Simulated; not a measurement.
Structure: LiH (CsCl type), at its r2SCAN minimum. The symmetry is Pm-3m (No. 221, cubic); conventional cell a = 2.502 Å, 7.83 Å³ an atom. Li is surrounded by 8 H at 2.17 Å; H is surrounded by 8 Li at 2.17 Å.

```cif
data_structure
_symmetry_space_group_name_H-M 'Pm-3m'
_symmetry_Int_Tables_number 221
_cell_length_a 2.5017
_cell_length_b 2.5017
_cell_length_c 2.5017
_cell_angle_alpha 90.000
_cell_angle_beta 90.000
_cell_angle_gamma 90.000
_cell_volume 15.66
loop_
_atom_site_label
_atom_site_type_symbol
_atom_site_symmetry_multiplicity
_atom_site_Wyckoff_symbol
_atom_site_fract_x
_atom_site_fract_y
_atom_site_fract_z
_atom_site_occupancy
Li1 Li 1 a 0.00000 0.00000 0.00000 1
H1 H 1 b 0.50000 0.50000 0.50000 1
```

3 runs of the program on this cell differ in the functional (and in the settings that go with it). Levels are in eV from each run's valence top; v1 is the last filled band, c1 the first empty one.

Run A, mean stress 0.0 GPa (compression positive):
```
point      v2     v1     c1     c2
    Γ  -49.66  -9.20  12.93  12.93
    X  -49.61  -6.83   1.12  12.64
    M  -49.57  -2.85   2.07   2.07
    R  -49.52   0.00   7.50   7.50
```

Run B, mean stress -0.2 GPa (compression positive):
```
point      v2     v1     c1     c2
    Γ  -51.10  -9.75  13.68  13.68
    X  -51.04  -7.21   1.95  13.31
    M  -50.99  -2.91   2.83   2.83
    R  -50.95   0.00   7.97   7.97
```

Run C, mean stress -0.1 GPa (compression positive):
```
point      v2     v1     c1     c2
    Γ  -50.86  -9.55  13.58  13.58
    X  -50.80  -7.07   1.64  13.31
    M  -50.76  -2.93   2.59   2.59
    R  -50.72   0.00   8.05   8.05
```

**Question.** Match the runs to r2SCAN, r2SCANh, DDH-PBE0.

**Answer.** A is r2SCAN, B is DDH-PBE0, C is r2SCANh. In order of the gap: r2SCAN 1.12, r2SCANh 1.64, DDH-PBE0 1.95 eV.

The cell comes from a prototype generator: it can be a known phase or a hypothetical one. Spin polarisation is off.

The stress of a hybrid is loosely converged in these runs.

The meshes of the hybrids are coarse, so their gaps aren't converged to the digits shown.

Time and hardware: 7 timed runs behind this (inputs of 2 atoms) took 0.44 to 15 s of wall time each (median 2.6 s), on 2 threads (processor not recorded). For example: PBE band structure, 0.44 s; r2SCAN single point, 0.64 s; r2SCAN relaxation, 1.6 s; PBE relaxation, 3 s; r2SCANh single point, 15 s. Each time covers all that its run computed. The program was a development build.
